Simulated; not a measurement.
Level: r2SCAN, no spin polarisation; 500 eV; 6×6×3 (shifted by 0.5, 0, 0.5 steps) mesh; fermi-dirac occupations (width 0.1 eV); the program, fixed geometry.

Computed maps in the lattice plane spanned by a (left to right, 3.29 Å, 10 points from zero) and b (bottom to top, 3.17 Å, 10 points from zero), 90° apart, at height 0.995 along c. The fields are smooth PAW ones with compensation charges, not the true ones near nuclei.

Valence density. Digits on a logarithmic scale: 0 up to 0.03 e/Å³, each further digit a factor of 1.6, 9 from 1.3 e/Å³ up:
```
7999855666
8999965556
8999965556
7999755555
5677556776
6555468999
7544479999
7544479999
6555468999
5677656786
```

ELF. Ten even steps from '0' (0.06) to '9' (0.85):
```
4999811320
9968951113
9968951113
4899810220
0276103872
3011029999
8100179659
8100179659
2011028998
0376104872
```

**Question.** The cell is BSO. Which atoms lie within 0.2 Å of this plane, and where (fractions of a and b)?

**Answer.** O at (0.76, 0.25), O at (0.22, 0.75). The whole cell:
```
CELL_PARAMETERS angstrom
3.28622 -0.00802 0.02323
-0.00802 3.17062 -0.05848
0.04059 -0.10218 5.63710
ATOMIC_POSITIONS crystal
B 0.24512 0.25859 0.19486
B 0.75410 0.77055 0.83532
S 0.27549 0.25299 0.63612
S 0.75666 0.75090 0.36349
O 0.75892 0.24984 0.99514
O 0.21836 0.75405 0.02900
```

Origin: a known structure type with other elements, at an estimated volume, so it need not be a known compound. Caveats: many states at the Fermi level without spin polarisation, so a magnetic state may lie lower; the k mesh is coarse if the cell is a metal; atoms or cell far from equilibrium.

Cost: the run behind this (6 atoms in its input) needed 9.6 s of wall time on one thread of Intel Xeon 6975P-C (Granite Rapids), with a peak memory of 0.48 GiB. Command: `dft run input.yaml --threads 1 --pin off --max-ram 2560MiB --backend cpu --events-out ev --progress --plain --runs-dir out`. The host was shared, so the time is rough. The program was a development build.
